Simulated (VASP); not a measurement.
Write the native input for VASP 6.6.1 that does the following.

* Task: single point
* Functional: PBE
* Potentials or basis: VASP PAW PBE potentials, release 64 (C, O, H)
* Cutoff: 520 eV
* k mesh: 3 × 3 × 1
* Occupations: methfessel-paxton, width 0.15 eV
* Spin: no spin polarisation
* Dipole correction: no
* Further INCAR settings: LREAL = Auto; ALGO = Fast; EDIFF = 1e-06; NBANDS = 48

The structure of HCO2 lies in POSCAR:

```
HCO2
1.0
    5.9964130000      0.0000000000      0.0000000000
    0.0683170000      5.6760070000      0.0000000000
    0.0000000000      0.0000000000     15.6318510000
C O H
4 8 4
Direct
    0.9916979057      0.2861189213      0.1878655957
    0.4948444384      0.9009379305      0.2446244530
    0.9917524826      0.1351423633      0.1025746087
    0.5214852205      0.5582394454      0.0355302773
    0.1114972949      0.1992208607      0.2418501174
    0.6075040209      0.9867820811      0.1871663823
    0.9266928796      0.2484413779      0.0445107237
    0.4084967175      0.4910925938      0.0975663727
    0.8955180917      0.4805344673      0.1742718761
    0.3949002291      0.7039994841      0.2481345939
    0.1361279493      0.9692111021      0.1051380927
    0.6126633984      0.7527443148      0.0381521037
    0.1354496903      0.8898475636      0.0453941123
    0.6086130976      0.8491372544      0.1079461415
    0.9000494752      0.5586402554      0.2348487713
    0.3805918429      0.5906893702      0.1770423733
```

The cell was built by a generator and needn't be a form met in nature.

The input as run:

INCAR

```
SYSTEM = HCO2
PREC = Accurate ; ENCUT = 520
EDIFF = 1E-6 ; ISMEAR = 1
SIGMA = 0.15 ; LREAL = Auto
LASPH = .True. ; NELM = 60
ALGO = Fast ; ISIF = 2
LWAVE = .False. ; LCHARG = .True.
GGA = PE ; LELF = .True.
LVHAR = .True. ; NBANDS = 48
```

KPOINTS

```
Automatic mesh
0
Gamma
  3 3 1
  0 0 0
```

Potentials or basis: VASP PAW PBE potentials, release 64 (C, O, H).

The run is started by

```console
$ cat potpaw_PBE.64/C/POTCAR potpaw_PBE.64/O/POTCAR potpaw_PBE.64/H/POTCAR > POTCAR
$ mpirun -np 1 vasp_std > vasp.out
```

Results of the run:

```
Largest force          : 7.081 eV/Å
Band gap on the k mesh : 1.25 eV, indirect (least direct gap 1.26 eV)
```

Caveat: the standard files for N, O and F lose accuracy on very short bonds.

Run time: 4.5 min on 1 thread of Intel(R) Xeon(R) Platinum 8488C (Sapphire Rapids) (shared host), peak memory 0.54 GiB.
